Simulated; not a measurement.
Method: DFT PBE, scalar-relativistic, plane waves, PAW. All cells share a 420 eV cutoff and Γ-centred k meshes spaced at most about 0.3 Å⁻¹ (about 0.25 or finer for metals, 2π included). No spin polarisation.

These are static total energies at zero pressure.

Two relaxed structures of In₃Se₂:

A.

```
CELL_PARAMETERS angstrom
4.30782 0.00000 0.00000
-2.15391 3.73068 0.00000
0.00000 0.00000 19.74463
ATOMIC_POSITIONS crystal
In 0.33333 0.66667 0.82907
In 0.66667 0.33333 0.32907
In 0.66667 0.33333 0.17093
In 0.33333 0.66667 0.67093
In 0.00000 0.00000 0.00000
In 0.00000 0.00000 0.50000
Se 0.66667 0.33333 0.90075
Se 0.33333 0.66667 0.40075
Se 0.66667 0.33333 0.59925
Se 0.33333 0.66667 0.09925
```

B.

```
CELL_PARAMETERS angstrom
3.89266 2.24743 6.25936
-3.89266 2.24743 6.25936
0.00000 -4.49485 6.25936
ATOMIC_POSITIONS crystal
In 0.02941 0.47059 0.75000
In 0.75000 0.02941 0.47059
In 0.47059 0.75000 0.02941
In 0.97059 0.52941 0.25000
In 0.25000 0.97059 0.52941
In 0.52941 0.25000 0.97059
Se 0.86856 0.86856 0.86856
Se 0.63144 0.63144 0.63144
Se 0.13144 0.13144 0.13144
Se 0.36856 0.36856 0.36856
```

Question: Which would you expect to be lower, and how large is the difference?

Answer: A is lower, by 113 meV/atom. A has space group P6_3/mmc (No. 194), 31.7 Å³/atom and no gap on its mesh; B has the anti-corundum type, space group R-3c (No. 167), 32.9 Å³/atom and no gap. Counting Se atoms around In (those within 1.25 times the shortest such distance or 1.15 times the sum of covalent radii, 1.27 where that leaves under three; the shortest distance is added where it exceeds 1.18 times the sum of covalent radii; a slash parts the counts of unlike sites), A has In 3/6 from 3.2 Å and B has In 4. The denser one is the lower, and pressure would at first widen the difference. In A, In on a site of symmetry 3m has 3 Se at 2.86 Å and 1 In at 3.12 Å; In on a site of symmetry -3m is surrounded by 6 Se at 3.17 Å; Se is surrounded by 3 In at 2.86 Å and 3 In at 3.17 Å. In B, In has 4 Se at 2.97–3.11 Å; around Se lie 6 In at 2.97–3.11 Å. Both come from invented guesses. The lowest form computed isn't among them: it has the anti-tetradymite type, space group R-3m (No. 166), 28.0 Å³/atom and lies 77 meV/atom below the best shown.

Cells relaxed within their symmetry can be saddle points. Some types were kept out of the candidates beforehand, so the set may lack a known form.
